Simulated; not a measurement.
**Calculated ¹⁷O NMR of the central transition for SiO2**

Cell: a Materials Project structure (computed, not necessarily an observed phase) whose atoms were relaxed with PBE, the cell held.

```cif
data_SiO2
_symmetry_space_group_name_H-M 'P3_221'
_symmetry_Int_Tables_number 154
_cell_length_a 4.9166
_cell_length_b 4.9166
_cell_length_c 5.4316
_cell_angle_alpha 90.000
_cell_angle_beta 90.000
_cell_angle_gamma 120.000
loop_
_atom_site_label
_atom_site_type_symbol
_atom_site_symmetry_multiplicity
_atom_site_Wyckoff_symbol
_atom_site_fract_x
_atom_site_fract_y
_atom_site_fract_z
Si Si 3 a 0.0000 0.4666 0.3333
O O 6 c 0.1372 0.7268 0.5528
```

One atom of each set is listed.

All values are calculated (DFT, r2SCAN, plane waves and PAW, scalar-relativistic, 500 eV cutoff, Γ-centred 6×6×5 k-points, Fermi–Dirac smearing 0.01 eV), not measured.

¹⁷O has I = 5/2 and Q = -25.58 mb (Pyykkö 2018); at 9.4 T its Larmor frequency is ν₀ = 54.3 MHz. Only the quadrupole interaction is simulated: positions count from each site's isotropic chemical shift, and J coupling is left out, as are shift anisotropy and dipolar coupling, which fast spinning averages.

Task: Simulate the second-order pattern (fast magic-angle spinning, Gaussian broadening 0.2 kHz) of site O (2 Si at 1.62–1.63 Å, angle 141°).

Result: The calculation gives C_Q = -5.73 MHz and η = 0.24, so ν_Q = 0.859 MHz and the centre of gravity lies at -68.1 ppm (-3.70 kHz).

```json
{"offset (kHz)": "-9.568", "height": "0"}
{"offset (kHz)": "-9.266", "height": "1"}
{"offset (kHz)": "-8.965", "height": "7"}
{"offset (kHz)": "-8.664", "height": "7"}
{"offset (kHz)": "-8.363", "height": "7"}
{"offset (kHz)": "-8.061", "height": "8"}
{"offset (kHz)": "-7.760", "height": "8"}
{"offset (kHz)": "-7.459", "height": "8"}
{"offset (kHz)": "-7.157", "height": "8"}
{"offset (kHz)": "-6.856", "height": "9"}
{"offset (kHz)": "-6.555", "height": "11"}
{"offset (kHz)": "-6.253", "height": "34"}
{"offset (kHz)": "-5.952", "height": "45"}
{"offset (kHz)": "-5.651", "height": "55"}
{"offset (kHz)": "-5.350", "height": "86"}
{"offset (kHz)": "-5.048", "height": "77"}
{"offset (kHz)": "-4.747", "height": "61"}
{"offset (kHz)": "-4.446", "height": "56"}
{"offset (kHz)": "-4.144", "height": "54"}
{"offset (kHz)": "-3.843", "height": "53"}
{"offset (kHz)": "-3.542", "height": "53"}
{"offset (kHz)": "-3.241", "height": "55"}
{"offset (kHz)": "-2.939", "height": "58"}
{"offset (kHz)": "-2.638", "height": "63"}
{"offset (kHz)": "-2.337", "height": "74"}
{"offset (kHz)": "-2.035", "height": "100"}
{"offset (kHz)": "-1.734", "height": "79"}
{"offset (kHz)": "-1.433", "height": "64"}
{"offset (kHz)": "-1.131", "height": "56"}
{"offset (kHz)": "-0.830", "height": "39"}
{"offset (kHz)": "-0.529", "height": "2"}
{"offset (kHz)": "-0.228", "height": "0"}
```

At O V_zz runs parallel to the line that joins its two neighbours (within 1°).

The largest force is 0.3 eV/Å, so the atoms aren't at the calculated equilibrium and relaxing them would move these values.

Timing: the run behind this (9 atoms in its input) took 38 s (wall time) on one thread of Arm Neoverse V1, with a peak memory of 0.54 GiB. The command was `dft run input.yaml --threads 1 --pin off --max-ram 3072MiB --backend cpu --events-out ev --progress --plain --runs-dir out`. The host was shared, and the program was a development build.
